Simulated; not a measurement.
These are results of DFT PBE, scalar-relativistic, plane waves, PAW, and for the lanthanide a 4f-in-core norm-conserving potential, not measurements. All cells share a 690 eV cutoff and Γ-centred k meshes spaced at most about 0.3 Å⁻¹ (about 0.25 or finer for metals, 2π included). No spin polarisation.

Each guess is relaxed in cell and atoms at zero pressure, on a coarse mesh first where it starts far from rest and then on a converged one. The steps can't lower the symmetry of the start, but it can rise. Energies are static (0 K, no zero-point motion).

Two unrelaxed guesses for Sm2ZnTe3:

A.

```xyz
6
Lattice="6.3180 0.0000 0.0000 -3.1590 5.4716 0.0000 0.0000 0.0000 6.0405" Properties=species:S:1:pos:R:3 pbc="T T T"
Sm    0.0000    3.6477    0.0000
Sm    3.1590    1.8238    0.0000
Zn    0.0000    0.0000    0.0000
Te    0.0000    3.6477    3.0203
Te    3.1590    1.8238    3.0203
Te    0.0000    0.0000    3.0203
```

B.

```xyz
6
Lattice="6.9507 0.0000 0.0000 -3.4754 6.0195 0.0000 0.0000 0.0000 4.0327" Properties=species:S:1:pos:R:3 pbc="T T T"
Sm    0.0000    4.0130    2.0164
Sm    3.4754    2.0065    2.0164
Zn    0.0000    0.0000    2.0164
Te   -1.7377    3.0097    0.0000
Te    3.4754    0.0000    0.0000
Te    1.7377    3.0097    0.0000
```

Question: Which guess leads to the lower structure, and by how much?

Answer: B ends lower, by 0.95 eV/atom. A: P6/mmm at 34.8 Å³/atom → P6/mmm at 30.8 Å³/atom; B: P6/mmm at 28.1 Å³/atom → P6/mmm at 38.9 Å³/atom. Counting Te atoms around Sm and Zn (those within 1.25 times the shortest such distance or 1.15 times the sum of covalent radii, 1.27 where that leaves under three; the shortest distance is added where it exceeds 1.18 times the sum of covalent radii), the end of A has Sm 2, Zn 2 and the end of B has Sm 6, Zn 12 from 4.5 Å. End of A. Conventional cell: a = 5.911 Å, c = 6.106 Å. Around Sm lie 2 Te at 3.05 Å, 3 Zn at 3.41 Å and 3 Sm at 3.41 Å; Zn is surrounded by 2 Te at 3.05 Å and 6 Sm at 3.41 Å; Te on a site of symmetry -6m2 is surrounded by 2 Sm at 3.05 Å and 6 Te at 3.41 Å; 1 more site not described. End of B. Conventional cell: a = 8.118 Å, c = 4.092 Å. Sm is surrounded by 6 Te at 3.11 Å, 2 Sm at 4.09 Å, 3 Sm at 4.69 Å and 3 Zn at 4.69 Å; Zn is surrounded by 2 Zn at 4.09 Å, 12 Te at 4.55 Å and 6 Sm at 4.69 Å (long against the sum of covalent radii); around Te lie 4 Sm at 3.11 Å, 6 Te at 4.06–4.09 Å and 4 Zn at 4.55 Å.

Ends held by symmetry can be saddle points. Spin–orbit coupling, which can matter for Te, is left out.

The lanthanide is trivalent by construction, without f bands, f moments or other valences.
